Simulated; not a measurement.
# Sn2Pt: a short molecular-dynamics run

What does Sn2Pt do over 40 steps of 1 fs at constant energy, with velocities drawn for 900 K? The cell is a defect cell of 9 atoms, taken as it stands, without a relaxation.

Method: DFT PBE, plane waves, PAW, scalar-relativistic, no spin polarisation.

## (1) The system as given

The cell holds 9 atoms (Pt3Sn6): a = 4.401 Å, b = 4.407 Å, c = 13.280 Å, α = 90.91°, β = 90.50°, γ = 59.68°.

As a file:

```xyz
9
Lattice="2.1881 3.8180 -0.0194 -2.1943 3.8215 -0.0352 0.0474 -0.0942 13.2800" Properties=species:S:1:pos:R:3 pbc="T T T"
Sn   -2.1552    3.8255    3.2982
Sn    0.0262    7.5312    9.9077
Pt    0.0029    2.5464    1.8320
Pt    0.0473    5.0497    8.4955
Pt    0.0328    2.5779    4.7268
Sn    0.0717    2.5042   12.2939
Sn    0.0594    5.0745    5.6649
Sn    0.0216    2.4915    7.5488
Sn    0.0245    5.1091    0.9145
```

## (2) Molecular dynamics

input.yaml

```yaml
crystal:
  lattice:
    - [2.188146, 3.818008, -0.019368]
    - [-2.194258, 3.821537, -0.035218]
    - [0.047397, -0.09424, 13.279987]
  atoms:
    - { symbol: Sn, position: [0.009827, 0.997413, 0.25102] }
    - { symbol: Sn, position: [0.994325, 0.995807, 0.750157] }
    - { symbol: Pt, position: [0.334656, 0.335421, 0.139331] }
    - { symbol: Pt, position: [0.673698, 0.664134, 0.642468] }
    - { symbol: Pt, position: [0.345951, 0.33776, 0.357331] }
    - { symbol: Sn, position: [0.346051, 0.33242, 0.927134] }
    - { symbol: Sn, position: [0.679375, 0.659698, 0.429318] }
    - { symbol: Sn, position: [0.332386, 0.333927, 0.569808] }
    - { symbol: Sn, position: [0.675411, 0.663904, 0.07161] }
kpoints:
  mp_grid: { grid: [4, 4, 1] }
magnetization:
  spin_polarized: false
scf:
  occupations: { method: cold, width: 0.15 }
hamiltonian:
  pseudopotentials: { kind: paw }
  xc: pbe
basis:
  ecutwfc: 420
md:
  timestep: 1.0
  n_steps: 40
  ensemble: nve
  temperature: 900.0
  initial_velocities: maxwell_boltzmann
  seed: 689545
```

Run with:

```console
dft run input.yaml --threads 2 --pin off --max-ram 2560MiB --backend cpu --events-out ev --progress --plain --runs-dir out
```

The log of the run, cut to the lines that bear on the results:

```text
Warning: md: disabling space-group detection — thermal motion breaks the input geometry's symmetry, so no spatial operation reduces the k-mesh or symmetrises the density; time reversal is kept, so that k and −k are solved as one point where they differ and the mesh holds both, and exact [...]
Warning: RAYON_NUM_THREADS=2 ignored (pool sized by the plan → 2); use --threads N
[...]
Pseudopotentials: kind: paw
Pseudopotential: Sn, paw, valence charge 14, recommended cutoff 420 eV (normal), Sn.paw
Pseudopotential: Pt, paw, valence charge 18, recommended cutoff 420 eV (normal), Pt.paw
Functional definition: PBE
[...]
Crystal: 9 atoms, lattice volume = 222.290 Å³
Basis set: ecut = 420 eV, 4403 PW (Γ), exchange–correlation on 60×60×180 points (8 copies of the dense FFT grid, shifted against one another)
Bands: 83, of which v1, the nominal top of the filled ones, is band 69 counted from 1 (68 counted from 0)
Symmetry: 1 space group operations
k-points: 10 of 16 (time reversal used)
[...]
SCF iter   1: F=—  HF=-73716.977024 eV  |F-HF|=—  |Δ(HF+E_count)|=         —  Δρ=3.95e-3  dr2=1.46e-1  ethr=1.77e-3  ⟨swp⟩=6.5  Hψ=3158  notcnv=0  defer=3
[...]
md step     0: t =     0.00 fs  T =   900.0 K  F+E_penalty+E_count = -73716.96581438 eV  E_kin = 0.930672 eV  conserved = -73716.03514238 eV  (11 SCF iters)
[...]
md step     1: t =     1.00 fs  T =   898.3 K  F+E_penalty+E_count = -73716.96410602 eV  E_kin = 0.928964 eV  conserved = -73716.03514177 eV  (7 SCF iters)
[...]
SCF iter   2: F=—  HF=-73716.961653 eV  |F-HF|=—  |Δ(HF+E_count)|=   3.94e-6  S|Δr|=    0.00e0  Δρ=1.70e-4  dr2=8.81e-5  ethr=1.12e-7  ⟨swp⟩=2.0  Hψ=1491  notcnv=0
```

## (3) The output, continued

The log, continued, cut to the lines that bear on the results:

```text
SCF iter   3: F=—  HF=-73716.961617 eV  |F-HF|=—  |Δ(HF+E_count)|=   3.60e-5  S|Δr|=    0.00e0  Δρ=3.75e-5  dr2=6.14e-6  ethr=6.39e-8  ⟨swp⟩=2.0  Hψ=1467  notcnv=0
[...]
md step     2: t =     2.00 fs  T =   896.2 K  F+E_penalty+E_count = -73716.96185172 eV  E_kin = 0.926711 eV  conserved = -73716.03514100 eV  (7 SCF iters)
[...]
md step    11: t =    11.00 fs  T =   855.0 K  F+E_penalty+E_count = -73716.91922678 eV  E_kin = 0.884096 eV  conserved = -73716.03513037 eV  (3 SCF iters)
[...]
md step    20: t =    20.00 fs  T =   784.8 K  F+E_penalty+E_count = -73716.84661429 eV  E_kin = 0.811498 eV  conserved = -73716.03511614 eV  (7 SCF iters)
[...]
md step    29: t =    29.00 fs  T =   702.6 K  F+E_penalty+E_count = -73716.76160553 eV  E_kin = 0.726502 eV  conserved = -73716.03510390 eV  (3 SCF iters)
[...]
Entropy (-TS):   -0.014869 eV (-1.652 meV/atom)
Fermi energy:    12.468746 eV
Step filling:    the computed levels leave a gap of 0.0352 eV = 0.2 smearing widths at the electron count; against every level under it full and every level over it empty, smearing changes F+E_penalty+E_count by -8.824 meV and its σ→0 estimate by -3.868 meV
[...]
--- Forces (eV/Å), atoms counted from 1 ---
  atom   1  Sn     0.28234392    -0.26362029    -0.70853820
  atom   2  Sn     0.60485371     0.00609637     0.27555765
  atom   3  Pt     1.24878541     0.39264961     1.07483735
  atom   4  Pt     0.02522536    -0.23095128    -0.08946661
  atom   5  Pt    -0.04494479    -0.43547882    -0.37507028
  atom   6  Sn     0.18165804    -0.10414625    -0.40345195
  atom   7  Sn    -0.19199098     0.59894808     0.26030264
  atom   8  Sn    -0.65025914     0.24059641     0.01338947
[...]
--- MD trajectory: 40 steps, t = 0.0 → 40.0 fs ---
  final state: T = 607.5 K   F+E_penalty+E_count = -73716.66327555 eV   E_kin = 0.628179 eV
  conserved energy: peak-to-peak 4.536e-5 eV (5.040e-6 eV/atom) over 40.0 fs
```

Run time: 85 s. Hardware: 2 threads of Intel Xeon 6975P-C (Granite Rapids), shared host; peak memory 0.72 GiB.

## (4) What the atoms did

One step in 3; energies are changes from step 0; msd is the mean square displacement from the start, the centre of mass held:

```tsv
time (fs)	T (K)	potential energy change (meV/atom)	total energy change (meV/atom)	msd Sn (Å²)	msd Pt (Å²)
0.0	900	0.0	0.00	0.000	0.000
3.0	893	0.8	0.00	0.000	0.000
6.0	882	2.0	0.00	0.001	0.000
9.0	867	3.8	0.00	0.001	0.001
12.0	848	5.9	0.00	0.002	0.002
15.0	826	8.5	0.00	0.004	0.002
18.0	802	11.3	0.00	0.005	0.003
21.0	776	14.3	0.00	0.007	0.004
24.0	749	17.4	0.00	0.009	0.006
27.0	721	20.6	0.00	0.011	0.007
30.0	693	23.7	0.00	0.013	0.009
33.0	666	26.8	0.00	0.016	0.010
36.0	640	29.8	0.00	0.019	0.012
39.0	615	32.7	0.00	0.021	0.014
40.0	607	33.6	0.00	0.022	0.014
```

time (fs), T (K) and a bar:
```
      0.0        900 ##############################
      2.0        896 ##############################
      3.0        893 #############################
      5.0        887 #############################
      7.0        878 ############################
      9.0        867 ###########################
     10.0        861 ##########################
     12.0        848 #########################
     14.0        834 #######################
     16.0        818 ######################
     17.0        810 #####################
     19.0        793 ###################
     21.0        776 #################
     23.0        758 ###############
     24.0        749 ##############
     26.0        730 #############
     28.0        712 ###########
     30.0        693 #########
     31.0        684 ########
     33.0        666 ######
     35.0        649 ####
     37.0        632 ###
     38.0        624 ##
     40.0        607
```

## (5) Positions and forces

Positions (Å) and forces (eV/Å):

```xyz
9
Lattice="2.188 3.818 -0.019 -2.194 3.822 -0.035 0.047 -0.094 13.280" Properties=species:S:1:pos:R:3:forces:R:3 pbc="T T T" time_fs=5.0 T=887 dE=0.0139
Sn   -2.159    3.835    3.311   -0.017   -0.037   -0.385
Sn    0.002    7.529    9.897    0.044    0.177   -0.249
Pt   -0.017    2.547    1.825    0.398    0.175    0.877
Pt    0.047    5.046    8.503   -0.145   -0.238    0.299
Pt    0.048    2.577    4.734    0.167   -0.335   -0.474
Sn    0.062    2.522   12.290    0.061   -0.051   -0.439
Sn    0.073    5.065    5.662   -0.235    0.293   -0.056
Sn    0.034    2.483    7.555    0.153    0.140    0.556
Sn    0.042    5.108    0.901   -0.424   -0.124   -0.130
9
Lattice="2.188 3.818 -0.019 -2.194 3.822 -0.035 0.047 -0.094 13.280" Properties=species:S:1:pos:R:3:forces:R:3 pbc="T T T" time_fs=10.0 T=861 dE=0.0401
Sn   -2.163    3.844    3.323    0.025   -0.080   -0.434
Sn   -0.022    7.527    9.885    0.094    0.173   -0.200
Pt   -0.035    2.548    1.818    0.614    0.206    0.938
Pt    0.046    5.043    8.511   -0.097   -0.261    0.242
Pt    0.064    2.576    4.741    0.144   -0.373   -0.502
Sn    0.053    2.539   12.285    0.091   -0.058   -0.453
Sn    0.086    5.057    5.659   -0.232    0.370    0.001
Sn    0.047    2.475    7.562    0.041    0.158    0.516
Sn    0.060    5.107    0.887   -0.680   -0.134   -0.108
9
Lattice="2.188 3.818 -0.019 -2.194 3.822 -0.035 0.047 -0.094 13.280" Properties=species:S:1:pos:R:3:forces:R:3 pbc="T T T" time_fs=15.0 T=826 dE=0.0762
Sn   -2.167    3.853    3.334    0.070   -0.119   -0.480
Sn   -0.046    7.525    9.873    0.152    0.163   -0.140
Pt   -0.054    2.549    1.813    0.804    0.249    0.996
Pt    0.045    5.039    8.520   -0.053   -0.279    0.186
Pt    0.080    2.574    4.747    0.119   -0.408   -0.515
Sn    0.044    2.556   12.279    0.119   -0.062   -0.464
Sn    0.099    5.049    5.655   -0.228    0.440    0.055
Sn    0.061    2.467    7.571   -0.076    0.175    0.460
Sn    0.075    5.106    0.873   -0.908   -0.158   -0.098
9
Lattice="2.188 3.818 -0.019 -2.194 3.822 -0.035 0.047 -0.094 13.280" Properties=species:S:1:pos:R:3:forces:R:3 pbc="T T T" time_fs=20.0 T=785 dE=0.1192
Sn   -2.171    3.862    3.344    0.116   -0.154   -0.524
Sn   -0.069    7.524    9.861    0.220    0.146   -0.072
Pt   -0.071    2.550    1.810    0.965    0.296    1.045
Pt    0.044    5.034    8.528   -0.015   -0.289    0.132
Pt    0.097    2.572    4.753    0.092   -0.436   -0.512
Sn    0.035    2.574   12.273    0.143   -0.066   -0.469
Sn    0.111    5.042    5.652   -0.222    0.501    0.105
Sn    0.073    2.459    7.580   -0.196    0.190    0.389
Sn    0.089    5.104    0.859   -1.104   -0.189   -0.096
9
Lattice="2.188 3.818 -0.019 -2.194 3.822 -0.035 0.047 -0.094 13.280" Properties=species:S:1:pos:R:3:forces:R:3 pbc="T T T" time_fs=25.0 T=739 dE=0.1660
Sn   -2.175    3.871    3.353    0.161   -0.185   -0.568
Sn   -0.092    7.523    9.848    0.298    0.123    0.004
Pt   -0.087    2.551    1.807    1.093    0.340    1.081
Pt    0.044    5.029    8.537    0.014   -0.290    0.079
Pt    0.113    2.569    4.758    0.062   -0.454   -0.494
Sn    0.027    2.591   12.265    0.162   -0.072   -0.464
Sn    0.123    5.037    5.650   -0.216    0.550    0.150
Sn    0.086    2.452    7.590   -0.315    0.205    0.307
Sn    0.101    5.102    0.844   -1.260   -0.218   -0.096
9
Lattice="2.188 3.818 -0.019 -2.194 3.822 -0.035 0.047 -0.094 13.280" Properties=species:S:1:pos:R:3:forces:R:3 pbc="T T T" time_fs=30.0 T=693 dE=0.2137
Sn   -2.178    3.879    3.360    0.205   -0.213   -0.613
Sn   -0.114    7.522    9.836    0.388    0.091    0.088
Pt   -0.101    2.553    1.806    1.184    0.375    1.100
Pt    0.043    5.024    8.546    0.032   -0.281    0.025
Pt    0.129    2.566    4.763    0.029   -0.462   -0.463
Sn    0.019    2.608   12.256    0.175   -0.079   -0.452
Sn    0.134    5.032    5.647   -0.209    0.584    0.192
Sn    0.098    2.445    7.600   -0.432    0.219    0.215
Sn    0.110    5.099    0.830   -1.372   -0.234   -0.091
9
Lattice="2.188 3.818 -0.019 -2.194 3.822 -0.035 0.047 -0.094 13.280" Properties=species:S:1:pos:R:3:forces:R:3 pbc="T T T" time_fs=35.0 T=649 dE=0.2597
Sn   -2.181    3.887    3.367    0.246   -0.239   -0.661
Sn   -0.136    7.522    9.824    0.490    0.052    0.178
Pt   -0.114    2.556    1.806    1.236    0.394    1.098
Pt    0.042    5.019    8.555    0.036   -0.262   -0.031
Pt    0.146    2.562    4.766   -0.007   -0.456   -0.423
Sn    0.011    2.624   12.247    0.181   -0.090   -0.431
Sn    0.145    5.028    5.645   -0.202    0.600    0.229
Sn    0.109    2.439    7.611   -0.545    0.231    0.116
Sn    0.116    5.096    0.815   -1.437   -0.232   -0.076
9
Lattice="2.188 3.818 -0.019 -2.194 3.822 -0.035 0.047 -0.094 13.280" Properties=species:S:1:pos:R:3:forces:R:3 pbc="T T T" time_fs=40.0 T=607 dE=0.3025
Sn   -2.183    3.894    3.372    0.282   -0.264   -0.709
Sn   -0.157    7.521    9.812    0.605    0.006    0.276
Pt   -0.126    2.559    1.807    1.249    0.393    1.075
Pt    0.041    5.013    8.564    0.025   -0.231   -0.089
Pt    0.162    2.558    4.770   -0.045   -0.435   -0.375
Sn    0.003    2.641   12.236    0.182   -0.104   -0.403
Sn    0.156    5.026    5.643   -0.192    0.599    0.260
Sn    0.119    2.433    7.623   -0.650    0.241    0.013
Sn    0.119    5.093    0.800   -1.456   -0.204   -0.048
```

## (6) Summary of results

```
                             quantity                          value
                               length               40 steps of 1 fs
     temperature, first and last step                  900 and 607 K
             temperature, second half  mean 694 K, from 607 to 785 K
        potential energy, second half    +24 meV/atom from the start
   largest change of the total energy                  0.00 meV/atom
mean square displacement, second half          Sn 0.014, Pt 0.009 Å²
```

What this shows: The temperature starts at 900 K and averages 694 K in the second half, where it still falls, from 785 to 607 K. The total energy strays from its start by at most 0.00 meV/atom, under 0.1 % of the mean kinetic energy, which is good for a step of 1 fs. No atom gets farther than 0.21 Å from its start, with the drift of the whole removed, against a typical distance of 2.7 Å between sites at the start. A run of 40 fs with 9 atoms shows the motion but fixes no equilibrium value. The k-mesh is coarse for this cell.
